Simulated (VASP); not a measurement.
Here is a VASP 6.6.1 calculation.

File INCAR:

```
PREC = Accurate
ENCUT = 520
EDIFF = 1E-6
ISMEAR = -1
SIGMA = 0.05
LREAL = F
LASPH = T
NELM = 80
ALGO = Normal
ISIF = 2
LWAVE = F
LCHARG = F
LNONCOLLINEAR = T
MAGMOM = 0 0 0 0 0 0
LORBIT = 11
LSORBIT = T
GGA_COMPAT = F
GGA = CA
```

The input KPOINTS:

```
Automatic mesh
0
Gamma
  7 7 7
```

The input POSCAR:

```
GaF
1.0
    0.0000000000      2.5769602800      2.5769602800
    2.5769602800      0.0000000000      2.5769602800
    2.5769602800      2.5769602800      0.0000000000
Ga F
1 1
Direct
    0.2500000000      0.2500000000      0.2500000000
    0.0000000000      0.0000000000      0.0000000000
```

Contents of KPOINTS_OPT:

```
path GXWKGLUWLK,UX
20
line-mode
reciprocal
 0.0000000000  0.0000000000  0.0000000000  G
 0.5000000000  0.0000000000  0.5000000000  X

 0.5000000000  0.0000000000  0.5000000000  X
 0.5000000000  0.2500000000  0.7500000000  W

 0.5000000000  0.2500000000  0.7500000000  W
 0.3750000000  0.3750000000  0.7500000000  K

 0.3750000000  0.3750000000  0.7500000000  K
 0.0000000000  0.0000000000  0.0000000000  G

 0.0000000000  0.0000000000  0.0000000000  G
 0.5000000000  0.5000000000  0.5000000000  L

 0.5000000000  0.5000000000  0.5000000000  L
 0.6250000000  0.2500000000  0.6250000000  U

 0.6250000000  0.2500000000  0.6250000000  U
 0.5000000000  0.2500000000  0.7500000000  W

 0.5000000000  0.2500000000  0.7500000000  W
 0.5000000000  0.5000000000  0.5000000000  L

 0.5000000000  0.5000000000  0.5000000000  L
 0.3750000000  0.3750000000  0.7500000000  K

 0.6250000000  0.2500000000  0.6250000000  U
 0.5000000000  0.0000000000  0.5000000000  X
```

Potentials or basis: VASP PAW LDA potentials, release 64 (Ga_d, F).

The run is started by

```console
$ cat potpaw_LDA.64/Ga_d/POTCAR potpaw_LDA.64/F/POTCAR > POTCAR
$ mpirun -np 1 vasp_ncl > vasp.out
```

Problem. Predict the pressure.

Solution. 8.3 GPa.

The LDA band structure with spin-orbit coupling behind this (2 atoms in its input) took 2.2 min of wall time on one MPI rank of Intel Xeon 6975P-C (Granite Rapids). The host was shared with other jobs, which can slow a run.
